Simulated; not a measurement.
**EuI2 in the fluorite structure**

Computed with an electronic-structure code (plane waves, PAW, 420 eV cutoff): PBE+U (U_eff = 6 eV on Eu 4f), scalar-relativistic, collinear spin, 6×6×6 k-mesh, Gaussian smearing of 0.05 eV; PAW files: the program's generated set soft_2.

```xyz
3
Lattice="0.0000 4.0066 4.0066 4.0066 0.0000 4.0066 4.0066 4.0066 0.0000" Properties=species:S:1:pos:R:3 pbc="T T T"
Eu    0.0000    0.0000    0.0000
I     2.0033    2.0033    2.0033
I     6.0099    6.0099    6.0099
```

The start was a prototype's sites filled with these elements. The Crystallography Open Database lists the compound in space groups P21/c, Pnma, so this is a trial structure.

Magnetic state: ferromagnetic, site spin moments Eu 6.97 μB.

Cell and atoms are those of this level's equilibrium.

Elastic constants come from the stress of slightly strained cells with relaxed atoms, in GPa, Voigt order xx, yy, zz, yz, xz, xy in the Cartesian frame of the vectors above.

```
49.64  8.89  8.89  0.00  0.00  0.00
 8.89 49.64  8.89  0.00  0.00  0.00
 8.89  8.89 49.64  0.00  0.00  0.00
 0.00  0.00  0.00  2.99  0.00  0.00
 0.00  0.00  0.00  0.00  2.99  0.00
 0.00  0.00  0.00  0.00  0.00  2.99
```

Problem. Work out the Voigt, Reuss and Hill moduli.

Solution. Voigt: K = (C11 + C22 + C33 + 2(C12 + C13 + C23))/9 = 22 GPa, G = (C11 + C22 + C33 − C12 − C13 − C23 + 3(C44 + C55 + C66))/15 = 9.9 GPa. Reuss, from the compliances S = C⁻¹: K = 22 GPa, G = 4.5 GPa. Hill means: K = 22 GPa, G = 7.2 GPa.

Problem. And Young's modulus, Poisson's ratio, Pugh's ratio and the anisotropy?

Solution. E = 9KG/(3K + G) = 19.6 GPa, ν = (3K − 2G)/(6K + 2G) = 0.35, K/G = 3.10 (over the 1.75 that Pugh's rule, made for metals, takes as the line between brittle and ductile), universal anisotropy index 5G_V/G_R + K_V/K_R − 6 = 6.0. The eigenvalues of C are 3.0, 3.0, 3.0, 41, 41, 67 GPa, all positive.

Voigt's and Reuss's shear moduli differ by over a factor of two, so their mean gives no reliable sound velocity or Debye temperature.

For a cubic crystal three numbers say it all: C11 = 49.6, C12 = 8.9, C44 = 3.0 GPa. K = (C11 + 2C12)/3 = 22.5 GPa. The two shear moduli are C44 and C′ = (C11 − C12)/2 = 20.4 GPa, so Zener's ratio C44/C′ is 0.15: the crystal is stiffest along ⟨100⟩ and softest along ⟨111⟩. The Cauchy pressure C12 − C44 is 5.9 GPa; pair forces would make it zero if every atom sat on a centre of inversion, which isn't so here, so internal relaxation also enters.

The equation of state, an independent route, gives B0 = 22 GPa, against 22 GPa here.

Run time: 110 s on 2 threads of Arm Neoverse V1, on a shared host, peak memory 0.79 GiB.

For elements this heavy, spin–orbit coupling would shift levels and gaps; it isn't included here. Site moments are of spin, integrated over atomic spheres.
